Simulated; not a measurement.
Method: DFT PBE, scalar-relativistic, plane waves, PAW. Settings: cutoff 420 eV, Γ-centred meshes spaced at most about 0.3 Å⁻¹, and about 0.25 Å⁻¹ or finer for metals (2π included), Gaussian smearing. Spin is collinear in cells that carry moments; the others ran without spin or lost their moments.

These are static total energies at zero pressure.

Problem. Order these relaxed structures of Cs₂Ca₂Y₃N₂ by energy, lowest first, with the energy over the lowest of them.
A.
(no moments)
```cif
data_structure
_symmetry_space_group_name_H-M 'P-3m1'
_symmetry_Int_Tables_number 164
_cell_length_a 3.6530
_cell_length_b 3.6530
_cell_length_c 24.5390
_cell_angle_alpha 90.000
_cell_angle_beta 90.000
_cell_angle_gamma 120.000
_cell_volume 283.59
loop_
_atom_site_label
_atom_site_type_symbol
_atom_site_symmetry_multiplicity
_atom_site_Wyckoff_symbol
_atom_site_fract_x
_atom_site_fract_y
_atom_site_fract_z
_atom_site_occupancy
Cs1 Cs 2 c 0.00000 0.00000 0.22767 1
Ca1 Ca 2 d 0.33333 0.66667 0.93294 1
Y1 Y 2 d 0.33333 0.66667 0.39256 1
Y2 Y 1 b 0.00000 0.00000 0.50000 1
N1 N 2 d 0.33333 0.66667 0.55961 1
```

B.
(parallel moments up to 0.5 μB)
```cif
data_structure
_symmetry_space_group_name_H-M 'P-3m1'
_symmetry_Int_Tables_number 164
_cell_length_a 3.6703
_cell_length_b 3.6703
_cell_length_c 24.1235
_cell_angle_alpha 90.000
_cell_angle_beta 90.000
_cell_angle_gamma 120.000
_cell_volume 281.44
loop_
_atom_site_label
_atom_site_type_symbol
_atom_site_symmetry_multiplicity
_atom_site_Wyckoff_symbol
_atom_site_fract_x
_atom_site_fract_y
_atom_site_fract_z
_atom_site_occupancy
Cs1 Cs 2 d 0.33333 0.66667 0.65359 1
Ca1 Ca 2 d 0.33333 0.66667 0.93000 1
Y1 Y 2 d 0.33333 0.66667 0.17896 1
Y2 Y 1 b 0.00000 0.00000 0.50000 1
N1 N 2 c 0.00000 0.00000 0.13680 1
```

Solution. A (0 meV/atom), B (144 meV/atom). Forms: A P-3m1; B P-3m1. Counting Ca, Cs or Y atoms around N (for each partner element, those within 1.25 times its shortest distance or 1.15 times the sum of covalent radii, where it is the nearest in units of that sum or under 1.3; a plus sign parts groups by distance over the sum of covalent radii): A has N 6; B has N 3+3. Both come from invented guesses.

A magnetic state wasn't ruled out in cells without spin, among them P-3m1 at 31.5 Å³/atom. The magnetic state reached may not be the lowest. Cells relaxed within their symmetry can be saddle points. Some structure types and database cells were kept out of the candidates from the start, so a known form may be missing.
